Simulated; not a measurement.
A crystal relaxed with r2SCAN in a PAW code has space group R-3m:H (No. 166) and a = 4.371 Å, c = 21.208 Å.

```csv
atom,site,x,y,z
Xx,3a,0.0000,0.0000,0.0000
Ag,3b,0.6667,0.3333,0.8333
Br,6c,0.3333,0.6667,0.9044
```

With r2SCAN the valence top lies at T and the conduction bottom at Γ, 2.83 eV higher; the smallest vertical gap, at Γ, is 2.95 eV. PBE gives an indirect gap of 2.25 eV, from T to Γ; the least direct gap is 2.37 eV at Γ. Meshes: r2SCAN 8×8×8, PBE 8×8×8.

Task: Which element is Xx?
A. Rb
B. Cs
C. K
D. H

Result: C. Xx is K: KAgBr2, ordered on the rocksalt lattice (R-3m) with 4 atoms a cell. K has 6 Br at 3.24 Å; Ag has 6 Br at 2.94 Å; Br has 3 Ag at 2.94 Å and 3 K at 3.24 Å.

The calculation is spin-unpolarised, and the structure need not be a phase that has been made.

Spin-orbit coupling is left out.

Run times: 4 timed runs behind this (inputs of 4 atoms) took 19 to 72 s of wall time each, on 2 threads of Intel Xeon at 2.5 GHz (Skylake/Cascade Lake). The hosts were shared, so the times are rough. The program was a development build.
